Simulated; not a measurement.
Level: PBE, no spin polarisation; 420 eV; 7×7×7 Γ-centred mesh; methfessel-paxton occupations (width 0.0145 eV); the program, fixed geometry.

Computed maps in the lattice plane spanned by b (left to right, 3.77 Å, 11 points from zero) and c (bottom to top, 3.77 Å, 11 points from zero), 90° apart, at height 0.500 along a. The fields are smooth PAW ones with compensation charges, not the true ones near nuclei.

Valence density. Digits on a logarithmic scale: 0 up to 0.03 e/Å³, each further digit a factor of 1.6, 9 from 1.3 e/Å³ up:
```
23469999643
44457997544
76556776556
99769999679
99979999799
99979999799
99769999679
76556776556
44457997544
23469999643
22479999742
```

ELF. Ten even steps from '0' (0.04) to '9' (0.92):
```
00168778610
21026886201
76200000026
88604664068
37806996087
37806996087
88604664068
76200000026
21026886201
00168778610
00278338720
```

Task: The cell is YCrO3. Which atoms lie within 0.2 Å of this plane, and where (fractions of b and c)?

Result: O at (0.50, 0.00), O at (0.00, 0.50), Cr at (0.50, 0.50). The whole cell:
```yaml
crystal:
  lattice:
    - [3.77239, 0.00000, 0.00000]
    - [0.00000, 3.77239, 0.00000]
    - [0.00000, 0.00000, 3.77239]
  atoms:
    - { symbol: O, position: [0.50000, 0.50000, 0.00000] }
    - { symbol: O, position: [0.00000, 0.50000, 0.50000] }
    - { symbol: O, position: [0.50000, 0.00000, 0.50000] }
    - { symbol: Y, position: [0.00000, 0.00000, 0.00000] }
    - { symbol: Cr, position: [0.50000, 0.50000, 0.50000] }
```

Origin: a known structure type with other elements, at an estimated volume, so it need not be a known compound. Caveats: no spin polarisation, so a magnetic state may lie lower.

Timing: the run behind this (5 atoms in its input) took 39 s (wall time) on one thread (processor not recorded). The program was a development build.
